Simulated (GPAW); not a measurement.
## Does Al15CuN16 (AlN32 Cu1) carry moments in GPAW?

Wanted: the moments of Al15CuN16 (AlN32 Cu1) and the energy gained by spin polarisation.

Calculated with GPAW 26.7.0; PBE; plane waves with GPAW's PAW setups, scalar-relativistic.

### Step 1. Starting point

Symmetry: P3m1, No. 156, trigonal system. The conventional cell has a = 6.224 Å, b = 6.224 Å, c = 9.964 Å, α = 90.00°, β = 90.00°, γ = 120.00°. Nearest to Cu lie 4 N at 1.89 to 1.90 Å. N has 1 Cu at 1.89 Å and 3 Al at 1.89 to 1.90 Å nearest. Nearest to Al lie 4 N at 1.89 to 1.90 Å. Nearest to N lie 4 Al at 1.89 to 1.90 Å. N has 4 Al at 1.89 to 1.90 Å nearest. substitutional dopants on the host's lattice, its constants typed without a cited source, atoms not relaxed. Farther neighbours and most contacts between anions are not listed.

The cell is a made-up one and need not be a known phase.

### Step 2. Run 1 (ferro +)

Parallel moments need no larger cell; this start tests for a ferromagnetic state only.

The input, order1.py:

```python
import json
import numpy as np
from ase import Atoms
from ase.parallel import paropen, parprint
from gpaw import GPAW

atoms = Atoms(['Cu', 'N', 'Al', 'N', 'Al', 'N', 'Al', 'N', 'Al', 'N', 'Al', 'N', 'Al', 'N', 'Al', 'N', 'Al', 'N', 'Al', 'N', 'Al', 'N', 'Al', 'N', 'Al', 'N', 'Al', 'N', 'Al', 'N', 'Al', 'N'],
    cell=[[6.224, 0.0, 0.0],
         [-3.112, 5.390142, 0.0],
         [0.0, 0.0, 9.964]],
    scaled_positions=[[0.0, 0.0, 0.0],
         [0.166667, 0.333333, 0.059],
         [0.166667, 0.333333, 0.25],
         [0.0, 0.0, 0.309],
         [0.0, 0.0, 0.5],
         [0.166667, 0.333333, 0.559],
         [0.166667, 0.333333, 0.75],
         [0.0, 0.0, 0.809],
         [0.0, 0.5, 0.0],
         [0.166667, 0.833333, 0.059],
         [0.166667, 0.833333, 0.25],
         [0.0, 0.5, 0.309],
         [0.0, 0.5, 0.5],
         [0.166667, 0.833333, 0.559],
         [0.166667, 0.833333, 0.75],
         [0.0, 0.5, 0.809],
         [0.5, 0.0, 0.0],
         [0.666667, 0.333333, 0.059],
         [0.666667, 0.333333, 0.25],
         [0.5, 0.0, 0.309],
         [0.5, 0.0, 0.5],
         [0.666667, 0.333333, 0.559],
         [0.666667, 0.333333, 0.75],
         [0.5, 0.0, 0.809],
         [0.5, 0.5, 0.0],
         [0.666667, 0.833333, 0.059],
         [0.666667, 0.833333, 0.25],
         [0.5, 0.5, 0.309],
         [0.5, 0.5, 0.5],
         [0.666667, 0.833333, 0.559],
         [0.666667, 0.833333, 0.75],
         [0.5, 0.5, 0.809]],
    pbc=True,
    magmoms=[1.0, 0.0, 0.0, 0.0, 0.0, 0.0, 0.0, 0.0, 0.0, 0.0, 0.0, 0.0, 0.0, 0.0, 0.0, 0.0, 0.0, 0.0, 0.0, 0.0, 0.0, 0.0, 0.0, 0.0, 0.0, 0.0, 0.0, 0.0, 0.0, 0.0, 0.0, 0.0])
atoms.calc = GPAW(mode={'name': 'pw', 'ecut': 600},
    xc='PBE',
    kpts={'size': (5, 5, 3), 'gamma': True},
    occupations={'name': 'fermi-dirac', 'width': 0.05},
    convergence={'density': 1e-05, 'energy': 1e-05},
    maxiter=200,
    mixer={'name': 'pulay', 'beta': 0.05, 'nmaxold': 6, 'weight': 50},
    symmetry={'tolerance': 1e-4},
    txt='order1.txt')
e = atoms.get_potential_energy(force_consistent=True)
res = {'free_energy': e, 'energy_sigma0': atoms.get_potential_energy(), 'fermi_energy': atoms.calc.get_fermi_level()}
res['moments'] = atoms.get_magnetic_moments().tolist()
res['total'] = atoms.get_magnetic_moment()
parprint('site moments (muB):', np.round(res['moments'], 3))
parprint(f"total moment: {res['total']:.3f} muB")
parprint(f'free energy: {e:.6f} eV')
atoms.calc.write('order1.gpw')
with paropen('results.json', 'w') as f:
    json.dump(res, f)
```

The run is started by

```
$ OMP_NUM_THREADS=1 mpirun -n 4 gpaw python order1.py > order1.log
```

Output:

```text
site moments (muB): [0.75  0.102 0.005 0.002 0.    0.007 0.003 0.104 0.006 0.102 0.005 0.005
 0.001 0.007 0.003 0.    0.006 0.001 0.    0.005 0.001 0.001 0.    0.
 0.006 0.102 0.005 0.005 0.001 0.007 0.003 0.   ]
total moment: 1.988 muB
free energy: -228.672492 eV

--- order1.txt ---
Input parameters:
  mode=PW(ecut=600),
  convergence={'density': 1e-05, 'energy': 1e-05},
  kpts=MonkhorstPack(size=(5, 5, 3), gamma=True),
  maxiter=200,
  mixer=Pulay(name='pulay', nmaxold=6, beta=0.05, weight=50, sigma=0.015, g_ss=None),
  occupations=Occupations(name='fermi-dirac', width=0.05),
  symmetry=Symmetry(tolerance=0.0001),
  xc=XC(name='PBE')

Diagonalizing LCAO Hamiltonian
Converting LCAO to pw mode

          Al     Al
         N      N
           NAl    NAl
          N      N
            N      N
         Al     Al
           Al     Al
         NAl    NAl
            Al     Al
          NN     NN

         Al N   Al N
           Cu     Al

Atoms  # Å, Bohr magnetons
|    | symbol |         x |        y |        z |    initial magnetic moments |
|----|--------|-----------|----------|----------|-----------------------------|
|  0 |     Cu |  0.000000 | 0.000000 | 0.000000 | ( 0.0000,  0.0000,  1.0000) |
|  1 |      N |  0.000003 | 1.796712 | 0.587876 | ( 0.0000,  0.0000,  0.0000) |
|  2 |     Al |  0.000003 | 1.796712 | 2.491000 | ( 0.0000,  0.0000,  0.0000) |
|  3 |      N |  0.000000 | 0.000000 | 3.078876 | ( 0.0000,  0.0000,  0.0000) |
|  4 |     Al |  0.000000 | 0.000000 | 4.982000 | ( 0.0000,  0.0000,  0.0000) |
|  5 |      N |  0.000003 | 1.796712 | 5.569876 | ( 0.0000,  0.0000,  0.0000) |
|  6 |     Al |  0.000003 | 1.796712 | 7.473000 | ( 0.0000,  0.0000,  0.0000) |
|  7 |      N |  0.000000 | 0.000000 | 8.060876 | ( 0.0000,  0.0000,  0.0000) |
|  8 |     Al | -1.556000 | 2.695071 | 0.000000 | ( 0.0000,  0.0000,  0.0000) |
|  9 |      N | -1.555997 | 4.491783 | 0.587876 | ( 0.0000,  0.0000,  0.0000) |
| 10 |     Al | -1.555997 | 4.491783 | 2.491000 | ( 0.0000,  0.0000,  0.0000) |
| 11 |      N | -1.556000 | 2.695071 | 3.078876 | ( 0.0000,  0.0000,  0.0000) |
| 12 |     Al | -1.556000 | 2.695071 | 4.982000 | ( 0.0000,  0.0000,  0.0000) |
| 13 |      N | -1.555997 | 4.491783 | 5.569876 | ( 0.0000,  0.0000,  0.0000) |
| 14 |     Al | -1.555997 | 4.491783 | 7.473000 | ( 0.0000,  0.0000,  0.0000) |
| 15 |      N | -1.556000 | 2.695071 | 8.060876 | ( 0.0000,  0.0000,  0.0000) |
| 16 |     Al |  3.112000 | 0.000000 | 0.000000 | ( 0.0000,  0.0000,  0.0000) |
| 17 |      N |  3.112003 | 1.796712 | 0.587876 | ( 0.0000,  0.0000,  0.0000) |
| 18 |     Al |  3.112003 | 1.796712 | 2.491000 | ( 0.0000,  0.0000,  0.0000) |
| 19 |      N |  3.112000 | 0.000000 | 3.078876 | ( 0.0000,  0.0000,  0.0000) |
| 20 |     Al |  3.112000 | 0.000000 | 4.982000 | ( 0.0000,  0.0000,  0.0000) |
| 21 |      N |  3.112003 | 1.796712 | 5.569876 | ( 0.0000,  0.0000,  0.0000) |
| 22 |     Al |  3.112003 | 1.796712 | 7.473000 | ( 0.0000,  0.0000,  0.0000) |
| 23 |      N |  3.112000 | 0.000000 | 8.060876 | ( 0.0000,  0.0000,  0.0000) |
| 24 |     Al |  1.556000 | 2.695071 | 0.000000 | ( 0.0000,  0.0000,  0.0000) |
| 25 |      N |  1.556003 | 4.491783 | 0.587876 | ( 0.0000,  0.0000,  0.0000) |
| 26 |     Al |  1.556003 | 4.491783 | 2.491000 | ( 0.0000,  0.0000,  0.0000) |
| 27 |      N |  1.556000 | 2.695071 | 3.078876 | ( 0.0000,  0.0000,  0.0000) |
| 28 |     Al |  1.556000 | 2.695071 | 4.982000 | ( 0.0000,  0.0000,  0.0000) |
| 29 |      N |  1.556003 | 4.491783 | 5.569876 | ( 0.0000,  0.0000,  0.0000) |
| 30 |     Al |  1.556003 | 4.491783 | 7.473000 | ( 0.0000,  0.0000,  0.0000) |
| 31 |      N |  1.556000 | 2.695071 | 8.060876 | ( 0.0000,  0.0000,  0.0000) |

Unit cell  # Å
| periodic |         x |        y |        z |  lengths |     angles |
|----------|-----------|----------|----------|----------|------------|
|      yes |  6.224000 | 0.000000 | 0.000000 | 6.224000 |  90.000000 |
|      yes | -3.112000 | 5.390142 | 0.000000 | 6.224000 |  90.000000 |
|      yes |  0.000000 | 0.000000 | 9.964000 | 9.964000 | 120.000001 |

Number of symmetries: 6

BZ-sampling:
  Number of BZ points: 75
  Number of IBZ points: 12

  Monkhorst-Pack size: [5, 5, 3]
  Monkhorst-Pack shift: [0, 0, 0]

K-points  # in reciprocal-cell coordinates
|     |                                coordinates |     weight |
|-----|--------------------------------------------|------------|
|   0 | (  0.00000000,   0.00000000,   0.00000000) | 0.01333333 |
|   1 | (  0.00000000,   0.00000000,   0.33333333) | 0.02666667 |
|   2 | (  0.20000000,   0.00000000,  -0.33333333) | 0.08000000 |
|   3 | (  0.20000000,   0.00000000,   0.00000000) | 0.08000000 |
|   4 | (  0.20000000,   0.00000000,   0.33333333) | 0.08000000 |
|   5 | (  0.40000000,  -0.20000000,   0.00000000) | 0.08000000 |
|   6 | (  0.40000000,  -0.20000000,   0.33333333) | 0.16000000 |
|   7 | (  0.40000000,   0.00000000,  -0.33333333) | 0.08000000 |
|   8 | (  0.40000000,   0.00000000,   0.00000000) | 0.08000000 |
|   9 | (  0.40000000,   0.00000000,   0.33333333) | 0.08000000 |
| ... |                                            |            |
|  11 | (  0.40000000,   0.40000000,   0.33333333) | 0.16000000 |

Plane wave coefficients: 11235
Cutoff: 600.0 eV

Spin-components: 2 (collinear spins)
Bands:           87
Projectors:      161
Spin-degeneracy: 1
Datatype:        complex128

Parallelization:
  kpt:    4
  domain: 1
  band:   1

Density:
  Valence electrons: 136.0
  Components: 2
  Grid points: [36 36 60]
  Charge: 0.0  # |e|

Potential:
  Grid points: [36 36 60]

species:
  Cu:
    name:    Copper
    Z:       29.0
    valence: 11
    core:    18
    charge:  0.0  # [|e|]
    compensation charges:
      type: gauss
      rc: 0.33  # [Å]
      lmax: 2
    cutoffs:
      filter: 2.06  # [Å]
      core: 2.43  # [Å]
    projectors
    | kind |    occ | energy [eV] | rcut [Å] |
    |------|--------|-------------|----------|
    |   4s |  1.000 |      -4.609 |    1.164 |
    |   4p |  0.000 |      -0.698 |    1.164 |
    |   3d | 10.000 |      -5.039 |    1.058 |
    |    s |        |      22.603 |    1.164 |
    |    p |        |      26.513 |    1.164 |
    |    d |        |      22.172 |    1.058 |

    Using partial waves for Cu as LCAO basis

  N:
    name:    Nitrogen
    Z:       7.0
    valence: 5
    core:    2
    charge:  0.0  # [|e|]
    compensation charges:
      type: gauss
      rc: 0.18  # [Å]
      lmax: 2
    cutoffs:
      filter: 1.11  # [Å]
      core: 0.96  # [Å]
    projectors
    | kind |    occ | energy [eV] | rcut [Å] |
    |------|--------|-------------|----------|
    |   2s |  2.000 |     -18.583 |    0.603 |
    |   2p |  3.000 |      -7.089 |    0.529 |
    |    s |        |       8.629 |    0.603 |
    |    p |        |      20.123 |    0.529 |
    |    d |        |       0.000 |    0.577 |

    Using partial waves for N as LCAO basis

  Al:
    name:    Aluminium
    Z:       13.0
    valence: 3
    core:    10
    charge:  0.0  # [|e|]
    compensation charges:
      type: gauss
      rc: 0.34  # [Å]
      lmax: 2
    cutoffs:
      filter: 1.91  # [Å]
      core: 2.36  # [Å]
    projectors
    | kind |    occ | energy [eV] | rcut [Å] |
    |------|--------|-------------|----------|
    |   3s |  2.000 |      -7.753 |    1.085 |
    |   3p |  1.000 |      -2.712 |    1.085 |
    |    s |        |      19.459 |    1.085 |
    |    p |        |      24.499 |    1.085 |
    |    d |        |       0.000 |    1.085 |

    Using partial waves for Al as LCAO basis

Reference energy: -167780.344882  # eV

eigensolver:
  PPCG
  Converge bands: occupied
  niter=2

density mixing:
  Pulay-Mixer
  Linear mixing parameters: 0.05
  Old densities: 6
  Fourier metric: weight=50, sigma=0.015

occupation numbers:
  Fermi-Dirac:
    width: 0.0500  # eV

poisson solver:
  ecut: 4800.0  # eV

xc functional:
  name: PBE with 2 nearest neighbor stencil

convergence criteria:
- Maximum integral of absolute [dens]ity change: 1e-05 electrons / valence electron
- Maximum [total energy] change in last 3 cyles: 1e-05 eV / valence electron
- Maximum integral of absolute [eigenst]ate change: 4e-08 eV^2 / valence electron
maximum number of iterations: 200

SCF iterations
|iter     |      energy | eigst |  dens |  magmom |
|---------|-------------|-------|-------|---------|
|iter:   1|       0s | -266.545226 | +0.31 |       |  +0.9923|
|iter:   2|      16s | -253.027337 | -0.75 | -0.55 |  +1.0195|
|iter:   3|      33s | -237.681085 | -0.61 | -0.60 |  +1.0814|
|iter:   4|      49s | -229.722483 | -0.48 | -0.76 |  +1.1419|
|iter:   5|      65s | -228.436136 | -1.26 | -1.04 |  +1.1432|
|iter:   6|      82s | -228.387822 | -2.10 | -1.16 |  +1.1549|
|iter:   7|      98s | -229.322534 | -1.45 | -1.22 |  +1.4306|
|iter:   8|     114s | -228.611964 | -1.74 | -1.66 |  +1.4192|
|iter:   9|     130s | -228.638029 | -2.91 | -1.96 |  +1.4732|
|iter:  10|     146s | -228.633573 | -3.44 | -2.15 |  +1.5373|
[... 15 iterations left out ...]
|iter:  26|     404s | -228.660693c| -7.92c| -3.91 |  +1.9893|
|iter:  27|     421s | -228.660735c| -6.60 | -3.94 |  +1.9903|
|iter:  28|     429s | -228.660737c| -7.53c| -4.18 |  +1.9905|
|iter:  29|     444s | -228.660743c| -7.49c| -4.18 |  +1.9904|
|iter:  30|     456s | -228.660744c| -7.60c| -4.28 |  +1.9893|
|iter:  31|     465s | -228.660746c| -7.74c| -4.39 |  +1.9888|
|iter:  32|     473s | -228.660747c| -7.69c| -4.52 |  +1.9884|
|iter:  33|     481s | -228.660747c| -7.95c| -4.71 |  +1.9880|
|iter:  34|     489s | -228.660747c| -8.04c| -4.87 |  +1.9876|
|iter:  35|     497s | -228.660746c| -8.18c| -5.11c|  +1.9876|

Converged in 35 steps
Energy contributions relative to reference atoms: (reference = -167780.344882)

Energy contributions:
  Kinetic:         241.792134
  Coulomb:        -204.938535
  Zero:             -0.186846
  External:          0.000000
  Xc:             -265.315752
  Entropy:          -0.023493
  Spinorbit:         0.000000
  ----------------------------
  Free energy:    -228.672492
  Extrapolated:   -228.660746

dipole moment: (-69.677090, -83.713213, -87.477015)  # |e|*Ang

Total magnetic moment: (0.000000, 0.000000, 1.987558)

Local magnetic moments
|        x |        y |        z |
|----------|----------|----------|
| 0.000000 | 0.000000 | 0.750078 |  # Cu   0
| 0.000000 | 0.000000 | 0.102430 |  # N    1
| 0.000000 | 0.000000 | 0.005029 |  # Al   2
| 0.000000 | 0.000000 | 0.002500 |  # N    3
| 0.000000 | 0.000000 | 0.000090 |  # Al   4
| 0.000000 | 0.000000 | 0.006706 |  # N    5
| 0.000000 | 0.000000 | 0.003079 |  # Al   6
| 0.000000 | 0.000000 | 0.103601 |  # N    7
| 0.000000 | 0.000000 | 0.006427 |  # Al   8
| 0.000000 | 0.000000 | 0.102430 |  # N    9
| 0.000000 | 0.000000 | 0.005029 |  # Al  10
| 0.000000 | 0.000000 | 0.005332 |  # N   11
| 0.000000 | 0.000000 | 0.001344 |  # Al  12
| 0.000000 | 0.000000 | 0.006706 |  # N   13
| 0.000000 | 0.000000 | 0.003079 |  # Al  14
| 0.000000 | 0.000000 | 0.000061 |  # N   15
[...]
| 0.000000 | 0.000000 | 0.000266 |  # Al  22
| 0.000000 | 0.000000 | 0.000061 |  # N   23
| 0.000000 | 0.000000 | 0.006427 |  # Al  24
| 0.000000 | 0.000000 | 0.102430 |  # N   25
| 0.000000 | 0.000000 | 0.005029 |  # Al  26
| 0.000000 | 0.000000 | 0.005332 |  # N   27
| 0.000000 | 0.000000 | 0.001344 |  # Al  28
| 0.000000 | 0.000000 | 0.006706 |  # N   29
| 0.000000 | 0.000000 | 0.003079 |  # Al  30
| 0.000000 | 0.000000 | 0.000061 |  # N   31

Fermi level: 7.019
Eigenvalues  # (at kpt = [0.000, 0.000, 0.000])
| band index |      eig [eV] | occ [0-1] |      eig [eV] | occ [0-1] |
|------------|---------------|-----------|---------------|-----------|
|          0 |        -9.113 |     1.000 |        -9.047 |     1.000 |
|        ... |               |           |               |           |
|         60 |         5.538 |     1.000 |         5.566 |     1.000 |
|         61 |         5.538 |     1.000 |         5.750 |     1.000 |
|         62 |         5.720 |     1.000 |         5.801 |     1.000 |
|         63 |         5.720 |     1.000 |         5.801 |     1.000 |
|         64 |         5.769 |     1.000 |         5.907 |     1.000 |
|         65 |         5.769 |     1.000 |         5.907 |     1.000 |
|         66 |         6.546 |     1.000 |         7.112 |     0.133 |
|         67 |         6.864 |     0.957 |         7.490 |     0.000 |
|         68 |         6.864 |     0.957 |         7.490 |     0.000 |
|         69 |        10.327 |     0.000 |        10.376 |     0.000 |
|         70 |        11.450 |     0.000 |        11.465 |     0.000 |
|         71 |        11.450 |     0.000 |        11.465 |     0.000 |
|         72 |        11.460 |     0.000 |        11.490 |     0.000 |
|         73 |        11.511 |     0.000 |        11.543 |     0.000 |
|         74 |        11.553 |     0.000 |        11.570 |     0.000 |
|        ... |               |           |               |           |
|         86 |        14.398 |     0.000 |        14.451 |     0.000 |

No gap
No difference between direct/indirect transitions
```

Run time: 8.8 min. Hardware: 4 MPI ranks of Arm Neoverse V1, shared host; peak memory 2.1 GiB.

Spin moment in the augmentation sphere by element, in μB:

| element | atoms | mean | spread (r.m.s.) | least | largest |
| --- | --- | --- | --- | --- | --- |
| Cu | 1 | 0.750 | 0.000 | 0.750 | 0.750 |
| N | 16 | 0.028 | 0.043 | 0.000 | 0.104 |
| Al | 15 | 0.003 | 0.002 | 0.000 | 0.006 |

The atoms farthest from the mean of their element:

| atom | x, y, z (Å) | spin moment in the augmentation sphere (μB) |
| --- | --- | --- |
| N8 | 0.00, 0.00, 8.06 | 0.104 |
| N2 | 0.00, 1.80, 0.59 | 0.102 |
| N26 | 1.56, 4.49, 0.59 | 0.102 |
| N10 | -1.56, 4.49, 0.59 | 0.102 |
| N16 | -1.56, 2.70, 8.06 | 0.000 |
| N24 | 3.11, 0.00, 8.06 | 0.000 |
| N32 | 1.56, 2.70, 8.06 | 0.000 |
| N18 | 3.11, 1.80, 0.59 | 0.001 |

This step gave:

```
magnetization : 1.988 μB
final state   : ferromagnetic
```

After 35 cycles the largest moment stands at 0.750 μB.

[end of part 1 of 2]

[Logs and program files are shortened in this print: banners, set-up blocks, solver, clock and traceback lines can be left out without a mark of their own.]

[Logs are printed without paths, hosts, clocks, repeated set-up lines and the standing remarks that a program may print on its own settings, such as how far it seeks lower states.]

[Hosts, paths, dates, database ids (printed as entryN), source tags and the programs' standing remarks are cut or masked in the printed files.]

[Where a cell is said to come from a database of computed structures, the database is the Materials Project.]
